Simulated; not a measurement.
# armchair GaN nanoribbon (N = 9, H edges): bands under strain

What gap, if any, does the armchair GaN nanoribbon (N = 9, H edges) have, and how does it change under strain?

Program: an electronic-structure code. Level of theory: DFT PBE, plane waves, PAW; relaxation of a wire's period, in the first sound run; inputs show where later runs differ. Results are calculated unless marked as measured.

This is a report of a sequence of runs, with most program output left out.

### 1. The structure

The cell holds 22 atoms: 9 Ga, 9 N and 4 H. Its edges and angles: a = 22.467 Å, b = 7.000 Å, c = 5.550 Å, α = 90.0°, β = 90.0°, γ = 90.0°. Vacuum lies along a and b. The structure's axis is c.

As a file:

```xyz
22
Lattice="22.4670 0.0000 0.0000 0.0000 7.0000 0.0000 0.0000 0.0000 5.5500" Properties=species:S:1:pos:R:3
Ga    4.8250    3.5000    0.0000
Ga    8.0293    3.5000    0.0000
Ga   11.2336    3.5000    0.0000
Ga   14.4379    3.5000    0.0000
Ga   17.6422    3.5000    0.0000
N     4.8250    3.5000    1.8500
N     8.0293    3.5000    1.8500
N    11.2336    3.5000    1.8500
N    14.4379    3.5000    1.8500
N    17.6422    3.5000    1.8500
H     3.9417    3.5000    2.3600
H    18.5255    3.5000    2.3600
Ga    6.4272    3.5000    2.7750
Ga    9.6315    3.5000    2.7750
Ga   12.8358    3.5000    2.7750
Ga   16.0400    3.5000    2.7750
N     6.4272    3.5000    4.6250
N     9.6315    3.5000    4.6250
N    12.8358    3.5000    4.6250
N    16.0400    3.5000    4.6250
H     3.5000    3.5000    4.7850
H    18.9672    3.5000    4.7850
```

### 2. Relaxing the period

Band widths follow the bond lengths, so the wire is relaxed first. The atoms and the third cell vector are free; the box across stays fixed as vacuum. A Fermi-Dirac smearing is set since the result may be a metal. The pressure printed is a third of the stress's trace over the whole box, vacuum included; only the stress along the axis is relaxed.

Input file input.yaml:

```yaml
crystal:
  lattice:
    - [22.467, 0.0, 0.0]
    - [0.0, 7.0, 0.0]
    - [0.0, 0.0, 5.55]
  atoms:
    - { symbol: Ga, position: [0.214760265, 0.5, 0.0] }
    - { symbol: Ga, position: [0.35738251, 0.5, 0.0] }
    - { symbol: Ga, position: [0.500004756, 0.5, 0.0] }
    - { symbol: Ga, position: [0.642627002, 0.5, 0.0] }
    - { symbol: Ga, position: [0.785249248, 0.5, 0.0] }
    - { symbol: "N", position: [0.214760265, 0.5, 0.333333333] }
    - { symbol: "N", position: [0.35738251, 0.5, 0.333333333] }
    - { symbol: "N", position: [0.500004756, 0.5, 0.333333333] }
    - { symbol: "N", position: [0.642627002, 0.5, 0.333333333] }
    - { symbol: "N", position: [0.785249248, 0.5, 0.333333333] }
    - { symbol: H, position: [0.175442781, 0.5, 0.425225225] }
    - { symbol: H, position: [0.824566731, 0.5, 0.425225225] }
    - { symbol: Ga, position: [0.286071388, 0.5, 0.5] }
    - { symbol: Ga, position: [0.428693633, 0.5, 0.5] }
    - { symbol: Ga, position: [0.571315879, 0.5, 0.5] }
    - { symbol: Ga, position: [0.713938125, 0.5, 0.5] }
    - { symbol: "N", position: [0.286071388, 0.5, 0.833333333] }
    - { symbol: "N", position: [0.428693633, 0.5, 0.833333333] }
    - { symbol: "N", position: [0.571315879, 0.5, 0.833333333] }
    - { symbol: "N", position: [0.713938125, 0.5, 0.833333333] }
    - { symbol: H, position: [0.155784039, 0.5, 0.862162162] }
    - { symbol: H, position: [0.844225473, 0.5, 0.862162162] }
kpoints:
  mp_grid: { grid: [1, 1, 15] }
scf:
  occupations: { method: fermi_dirac, width: 0.05 }
hamiltonian:
  xc: pbe
relax:
  cell: { fix: [a, b, alpha, beta, gamma] }
  max_steps: 45
  f_tol: 0.03
```

Run with:

```bash
> dft run input.yaml --threads 4 --pin off --max-ram 16384MiB --backend cpu --events-out ev --progress --plain --runs-dir out
```

The job ended after 86 s (4 threads of Arm Neoverse V2, shared host; peak memory 2.1 GiB; 5.5 min of CPU time).

The steps of the relaxation:

| step | energy less that of the first step (eV) | largest force component (eV/Å) | pressure (GPa) | volume (Å³) |
| --- | --- | --- | --- | --- |
| 1 | 0.0000 | 0.5324 | 0.24 | 872.84 |
| 2 | -0.0853 | 0.2401 | 0.12 | 874.38 |
| 3 | -0.0941 | 0.0504 | 0.08 | 875.65 |
| 4 | -0.0942 | 0.0208 | 0.07 | 875.79 |
| 5* | -0.0965 | 0.0211 | 0.08 | 875.79 |

Relaxation steps marked * repeat the geometry before them on a plane-wave basis chosen anew for their cell, so energy and pressure can jump there.

The run keeps the 4 symmetry operations that it works with, so distortions that break them were not tested.

| cell as run | before | after | change |
| --- | --- | --- | --- |
| c (Å) | 5.550 | 5.569 | +0.3 % |

The atoms that moved most (Å, along periodic axes as changes of fractional coordinates times the final cell, across vacuum about the mean position):

| atom | dx | dy | dz | length |
| --- | --- | --- | --- | --- |
| H11 | 0.063 | 0.000 | -0.041 | 0.075 |
| H12 | -0.063 | 0.000 | -0.041 | 0.075 |
| N10 | -0.056 | 0.000 | -0.048 | 0.074 |
| N6 | 0.056 | 0.000 | -0.048 | 0.074 |
| H22 | 0.070 | 0.000 | -0.019 | 0.072 |
| H21 | -0.070 | 0.000 | -0.019 | 0.072 |
| Ga1 | -0.039 | 0.000 | -0.022 | 0.045 |
| Ga5 | 0.039 | 0.000 | -0.022 | 0.045 |

Final coordinates:

```xyz
22
Lattice="22.4670 0.0000 0.0000 0.0000 7.0000 0.0000 0.0000 0.0000 5.5687" Properties=species:S:1:pos:R:3
Ga    4.7856    3.5000   -0.0218
Ga    8.0195    3.5000    0.0189
Ga   11.2335    3.5000    0.0174
Ga   14.4475    3.5000    0.0189
Ga   17.6814    3.5000   -0.0218
N     4.8810    3.5000    1.8082
N     8.0274    3.5000    1.8729
N    11.2335    3.5000    1.8725
N    14.4396    3.5000    1.8729
N    17.5860    3.5000    1.8082
H     4.0041    3.5000    2.3267
H    18.4629    3.5000    2.3267
Ga    6.4291    3.5000    2.8073
Ga    9.6303    3.5000    2.8024
Ga   12.8367    3.5000    2.8024
Ga   16.0379    3.5000    2.8073
N     6.4097    3.5000    4.6596
N     9.6261    3.5000    4.6581
N    12.8409    3.5000    4.6581
N    16.0573    3.5000    4.6596
H     3.4301    3.5000    4.7823
H    19.0369    3.5000    4.7823
```

Numbers from this step:

```
cell length along the wire : 5.569 Å
```

The cell's length comes to 5.569 Å with spin left out.

### 3. The perfect wire

This step: DFT PBE, plane waves, PAW; bands of a perfect wire.

At the relaxed period the bands are computed along the axis; those that cross an energy going forward count the channels that a perfect wire would open there.

Input file input.yaml:

```yaml
crystal:
  lattice:
    - [22.467, 0.0, 0.0]
    - [0.0, 7.0, 0.0]
    - [0.0, 0.0, 5.5687312568]
  atoms:
    - { symbol: Ga, position: [0.213007817, 0.5, 0.996093947] }
    - { symbol: Ga, position: [0.356946104, 0.5, 0.003396755] }
    - { symbol: Ga, position: [0.5, 0.5, 0.003117988] }
    - { symbol: Ga, position: [0.643053896, 0.5, 0.003396755] }
    - { symbol: Ga, position: [0.786992183, 0.5, 0.996093947] }
    - { symbol: "N", position: [0.217252975, 0.5, 0.324709534] }
    - { symbol: "N", position: [0.357297439, 0.5, 0.336326377] }
    - { symbol: "N", position: [0.5, 0.5, 0.336259633] }
    - { symbol: "N", position: [0.642702561, 0.5, 0.336326377] }
    - { symbol: "N", position: [0.782747025, 0.5, 0.324709534] }
    - { symbol: H, position: [0.17822329, 0.5, 0.417806224] }
    - { symbol: H, position: [0.82177671, 0.5, 0.417806224] }
    - { symbol: Ga, position: [0.286155986, 0.5, 0.504118168] }
    - { symbol: Ga, position: [0.428643065, 0.5, 0.503246188] }
    - { symbol: Ga, position: [0.571356935, 0.5, 0.503246188] }
    - { symbol: Ga, position: [0.713844014, 0.5, 0.504118168] }
    - { symbol: "N", position: [0.285294498, 0.5, 0.836738103] }
    - { symbol: "N", position: [0.428455849, 0.5, 0.836482591] }
    - { symbol: "N", position: [0.571544151, 0.5, 0.836482591] }
    - { symbol: "N", position: [0.714705502, 0.5, 0.836738103] }
    - { symbol: H, position: [0.152674746, 0.5, 0.858780687] }
    - { symbol: H, position: [0.847325254, 0.5, 0.858780687] }
kpoints:
  mp_grid: { grid: [1, 1, 15] }
  band_path: { path: ["Γ", Z], npoints: 90 }
scf:
  occupations: { method: fermi_dirac, width: 0.05 }
hamiltonian:
  xc: pbe
output:
  dos: { e_range: [-5, 4] }
  write_potential: true
  write_density: true
  volumetric_format: npy
```

It took 3 min on 4 threads; peak memory 4.7 GiB.

Numbers from this step:

```yaml
band_gap: 2.440 eV
```

The electronic bands at the labelled points (eV, zero at the Fermi level; v1 is the highest filled band, c1 the lowest empty one):

| point | v4 | v3 | v2 | v1 | c1 | c2 | c3 | c4 |
| --- | --- | --- | --- | --- | --- | --- | --- | --- |
| Γ | -1.50 | -1.37 | -1.29 | -1.25 | 1.20 | 2.00 | 2.85 | 3.26 |
| halfway | -1.75 | -1.62 | -1.52 | -1.42 | 1.81 | 2.32 | 2.91 | 3.23 |
| Z | -2.10 | -1.78 | -1.71 | -1.58 | 2.86 | 2.89 | 3.11 | 3.16 |

The gap is 2.44 eV, with spin left out.

On this path the gap is direct, 2.44 eV, with the valence top at Γ and the conduction bottom at Γ.

### 4. At a strained period, period over the relaxed period 0.96, k-mesh 1×1×12

This step: DFT PBE, plane waves, PAW; relaxation at a fixed period.

The period is set to 0.96 times the relaxed one and the atoms relax within it: strain changes bond lengths and angles, which shifts the bands against each other. Against the first PBE run of this kind, the mesh along the wire has 12 points against 15.

The cell differs from the one that the last finished run ended in (c 5.569 → 5.346 Å).

Changes to input.yaml since step 3:

```diff
@@ -4,3 +4,3 @@
     - [0.0, 7.0, 0.0]
-    - [0.0, 0.0, 5.5687312568]
+    - [0.0, 0.0, 5.3459820065]
   atoms:
@@ -29,3 +29,3 @@
 kpoints:
-  mp_grid: { grid: [1, 1, 15] }
+  mp_grid: { grid: [1, 1, 12] }
   band_path: { path: ["Γ", Z], npoints: 90 }
@@ -35,6 +35,6 @@
   xc: pbe
+relax:
+  max_steps: 40
+  f_tol: 0.02
 output:
-  dos: { e_range: [-5, 4] }
-  write_potential: true
-  write_density: true
-  volumetric_format: npy
+  stress: true
```

Run time: 3.5 min. Hardware: 4 threads; peak memory 4.6 GiB.

The steps of the relaxation:

| step | energy less that of the first step (eV) | largest force component (eV/Å) |
| --- | --- | --- |
| 1 | 0.0000 | 1.2990 |
| 2 | -0.2395 | 0.6418 |
| 3 | -0.3435 | 0.1366 |
| 4 | -0.3439 | 0.1015 |
| 5 | -0.3454 | 0.0173 |
| 6 | -0.3454 | 0.0172 |

Forces are held to the 4 operations that the run works with; a distortion that breaks them can't arise in this run.

The atoms that moved most (Å):

| atom | dx | dy | dz | length |
| --- | --- | --- | --- | --- |
| H21 | -0.108 | 0.000 | -0.100 | 0.147 |
| H22 | 0.108 | 0.000 | -0.100 | 0.147 |
| H12 | 0.109 | 0.000 | 0.096 | 0.145 |
| H11 | -0.109 | 0.000 | 0.096 | 0.145 |
| N6 | -0.138 | 0.000 | 0.031 | 0.142 |
| N10 | 0.138 | 0.000 | 0.031 | 0.142 |
| Ga5 | 0.137 | 0.000 | -0.028 | 0.140 |
| Ga1 | -0.137 | 0.000 | -0.028 | 0.140 |

The relaxed structure:

```cif
data_structure
_symmetry_space_group_name_H-M 'P 1'
_symmetry_Int_Tables_number 1
_cell_length_a 22.4670
_cell_length_b 7.0000
_cell_length_c 5.3460
_cell_angle_alpha 90.000
_cell_angle_beta 90.000
_cell_angle_gamma 90.000
_cell_volume 840.76
loop_
_atom_site_label
_atom_site_type_symbol
_atom_site_fract_x
_atom_site_fract_y
_atom_site_fract_z
_atom_site_occupancy
Ga1 Ga 0.20691 0.50000 0.99089 1
Ga2 Ga 0.35409 0.50000 0.99850 1
Ga3 Ga 0.50000 0.50000 0.99857 1
Ga4 Ga 0.64591 0.50000 0.99850 1
Ga5 Ga 0.79309 0.50000 0.99089 1
N6 N 0.21109 0.50000 0.33043 1
N7 N 0.35462 0.50000 0.34071 1
N8 N 0.50000 0.50000 0.34081 1
N9 N 0.64538 0.50000 0.34071 1
N10 N 0.78891 0.50000 0.33043 1
H11 H 0.17339 0.50000 0.43574 1
H12 H 0.82661 0.50000 0.43574 1
Ga13 Ga 0.28214 0.50000 0.49938 1
Ga14 Ga 0.42730 0.50000 0.49882 1
Ga15 Ga 0.57270 0.50000 0.49882 1
Ga16 Ga 0.71786 0.50000 0.49938 1
N17 N 0.28095 0.50000 0.84198 1
N18 N 0.42706 0.50000 0.84112 1
N19 N 0.57294 0.50000 0.84112 1
N20 N 0.71905 0.50000 0.84198 1
H21 H 0.14785 0.50000 0.84012 1
H22 H 0.85215 0.50000 0.84012 1
```

Numbers from this step:

```yaml
band_gap: 2.535 eV
```

Electronic bands along the path, in eV, zero at the Fermi level; v1 is the highest filled band, c1 the lowest empty one:

| point | v4 | v3 | v2 | v1 | c1 | c2 | c3 | c4 |
| --- | --- | --- | --- | --- | --- | --- | --- | --- |
| Γ | -1.44 | -1.40 | -1.36 | -1.29 | 1.25 | 2.03 | 2.85 | 3.20 |
| halfway | -1.78 | -1.75 | -1.57 | -1.51 | 1.83 | 2.33 | 2.94 | 3.14 |
| Z | -2.19 | -1.89 | -1.82 | -1.70 | 2.83 | 2.86 | 3.01 | 3.07 |

The gap is 2.54 eV, against 2.44 eV under PBE at the relaxed period.

### 5. At a strained period, period over the relaxed period 0.98, k-mesh 1×1×11

The period is set to 0.98 times the relaxed one and the atoms relax within it: strain changes bond lengths and angles, which shifts the bands against each other. Against the first PBE run of this kind, the mesh along the wire has 11 points against 15.

The cell differs from the one that the last finished run ended in (c 5.346 → 5.457 Å).

Changes to input.yaml since step 4:

```diff
@@ -4,3 +4,3 @@
     - [0.0, 7.0, 0.0]
-    - [0.0, 0.0, 5.3459820065]
+    - [0.0, 0.0, 5.4573566316]
   atoms:
@@ -29,3 +29,3 @@
 kpoints:
-  mp_grid: { grid: [1, 1, 12] }
+  mp_grid: { grid: [1, 1, 11] }
   band_path: { path: ["Γ", Z], npoints: 90 }
```

Run time: 3.3 min. Hardware: 4 threads; peak memory 4.8 GiB; 13 min of CPU time.

Relaxation path:

| step | energy less that of the first step (eV) | largest force component (eV/Å) |
| --- | --- | --- |
| 1 | 0.0000 | 0.5705 |
| 2 | -0.0536 | 0.2859 |
| 3 | -0.0755 | 0.0582 |
| 4 | -0.0756 | 0.0392 |
| 5 | -0.0758 | 0.0089 |

The run keeps the 4 symmetry operations that it works with, so distortions that break them were not tested.

The atoms that moved most (Å):

| atom | dx | dy | dz | length |
| --- | --- | --- | --- | --- |
| H21 | -0.051 | 0.000 | -0.052 | 0.073 |
| H22 | 0.051 | 0.000 | -0.052 | 0.073 |
| H12 | 0.053 | 0.000 | 0.047 | 0.071 |
| H11 | -0.053 | 0.000 | 0.047 | 0.071 |
| N6 | -0.067 | 0.000 | 0.015 | 0.069 |
| N10 | 0.067 | 0.000 | 0.015 | 0.069 |
| Ga5 | 0.067 | 0.000 | -0.014 | 0.068 |
| Ga1 | -0.067 | 0.000 | -0.014 | 0.068 |

The relaxed structure:

```cif
data_structure
_symmetry_space_group_name_H-M 'P 1'
_symmetry_Int_Tables_number 1
_cell_length_a 22.4670
_cell_length_b 7.0000
_cell_length_c 5.4574
_cell_angle_alpha 90.000
_cell_angle_beta 90.000
_cell_angle_gamma 90.000
_cell_volume 858.27
loop_
_atom_site_label
_atom_site_type_symbol
_atom_site_fract_x
_atom_site_fract_y
_atom_site_fract_z
_atom_site_occupancy
Ga1 Ga 0.21004 0.50000 0.99357 1
Ga2 Ga 0.35558 0.50000 0.00119 1
Ga3 Ga 0.50000 0.50000 0.00109 1
Ga4 Ga 0.64442 0.50000 0.00119 1
Ga5 Ga 0.78996 0.50000 0.99357 1
N6 N 0.21425 0.50000 0.32754 1
N7 N 0.35601 0.50000 0.33843 1
N8 N 0.50000 0.50000 0.33845 1
N9 N 0.64399 0.50000 0.33843 1
N10 N 0.78575 0.50000 0.32754 1
H11 H 0.17584 0.50000 0.42643 1
H12 H 0.82416 0.50000 0.42643 1
Ga13 Ga 0.28423 0.50000 0.50196 1
Ga14 Ga 0.42800 0.50000 0.50126 1
Ga15 Ga 0.57200 0.50000 0.50126 1
Ga16 Ga 0.71577 0.50000 0.50196 1
N17 N 0.28321 0.50000 0.83928 1
N18 N 0.42779 0.50000 0.83871 1
N19 N 0.57221 0.50000 0.83871 1
N20 N 0.71679 0.50000 0.83928 1
H21 H 0.15039 0.50000 0.84925 1
H22 H 0.84961 0.50000 0.84925 1
```

The gap is 2.50 eV, against 2.44 eV under PBE at the relaxed period.

### 6. Strain along the wire, period over the relaxed period 1.02, k-mesh 1×1×11

The period is set to 1.02 times the relaxed one and the atoms relax within it: strain changes bond lengths and angles, which shifts the bands against each other. Against the first PBE run of this kind, the mesh along the wire has 11 points against 15.

The cell differs from the one that the last finished run ended in (c 5.457 → 5.680 Å).

Changes to input.yaml since step 5:

```diff
@@ -4,3 +4,3 @@
     - [0.0, 7.0, 0.0]
-    - [0.0, 0.0, 5.4573566316]
+    - [0.0, 0.0, 5.6801058819]
   atoms:
```

It took 3.2 min on 4 threads; peak memory 4.9 GiB; 13 min of CPU time.

The steps of the relaxation:

| step | energy less that of the first step (eV) | largest force component (eV/Å) |
| --- | --- | --- |
| 1 | 0.0000 | 0.4298 |
| 2 | -0.0440 | 0.2184 |
| 3 | -0.0595 | 0.0375 |
| 4 | -0.0597 | 0.0112 |

The run keeps the 4 symmetry operations that it works with, so distortions that break them were not tested.

The atoms that moved most (Å):

| atom | dx | dy | dz | length |
| --- | --- | --- | --- | --- |
| H22 | -0.046 | 0.000 | 0.059 | 0.075 |
| H21 | 0.046 | 0.000 | 0.059 | 0.075 |
| H12 | -0.050 | 0.000 | -0.050 | 0.071 |
| H11 | 0.050 | 0.000 | -0.050 | 0.071 |
| N6 | 0.065 | 0.000 | -0.014 | 0.066 |
| N10 | -0.065 | 0.000 | -0.014 | 0.066 |
| Ga1 | 0.063 | 0.000 | 0.014 | 0.065 |
| Ga5 | -0.063 | 0.000 | 0.014 | 0.065 |

Final coordinates:

```xyz
22
Lattice="22.4670 0.0000 0.0000 0.0000 7.0000 0.0000 0.0000 0.0000 5.6801" Properties=species:S:1:pos:R:3
Ga    4.8491    3.5000    5.6722
Ga    8.0479    3.5000    0.0292
Ga   11.2335    3.5000    0.0265
Ga   14.4191    3.5000    0.0292
Ga   17.6179    3.5000    5.6722
N     4.9457    3.5000    1.8304
N     8.0542    3.5000    1.8994
N    11.2335    3.5000    1.8983
N    14.4128    3.5000    1.8994
N    17.5213    3.5000    1.8304
H     4.0540    3.5000    2.3232
H    18.4130    3.5000    2.3232
Ga    6.4693    3.5000    2.8737
Ga    9.6438    3.5000    2.8669
Ga   12.8232    3.5000    2.8669
Ga   15.9977    3.5000    2.8737
N     6.4525    3.5000    4.7392
N     9.6398    3.5000    4.7395
N    12.8272    3.5000    4.7395
N    16.0145    3.5000    4.7392
H     3.4763    3.5000    4.9370
H    18.9907    3.5000    4.9370
```

The electronic bands at the labelled points (eV, zero at the Fermi level; v1 is the highest filled band, c1 the lowest empty one):

| point | v4 | v3 | v2 | v1 | c1 | c2 | c3 | c4 |
| --- | --- | --- | --- | --- | --- | --- | --- | --- |
| Γ | -1.48 | -1.35 | -1.23 | -1.21 | 1.15 | 1.96 | 2.84 | 3.28 |
| halfway | -1.72 | -1.55 | -1.47 | -1.36 | 1.79 | 2.30 | 2.89 | 3.29 |
| Z | -2.03 | -1.71 | -1.64 | -1.50 | 2.87 | 2.90 | 3.12 | 3.24 |

The gap is 2.35 eV, against 2.44 eV under PBE at the relaxed period.

(Part 1 of 2 ends here.)

[Logs are printed without paths, hosts, clocks, repeated set-up lines and the standing remarks that a program may print on its own settings, such as how far it seeks lower states.]

[Hosts, paths, dates, database ids (printed as entryN), source tags and the programs' standing remarks are cut or masked in the printed files.]
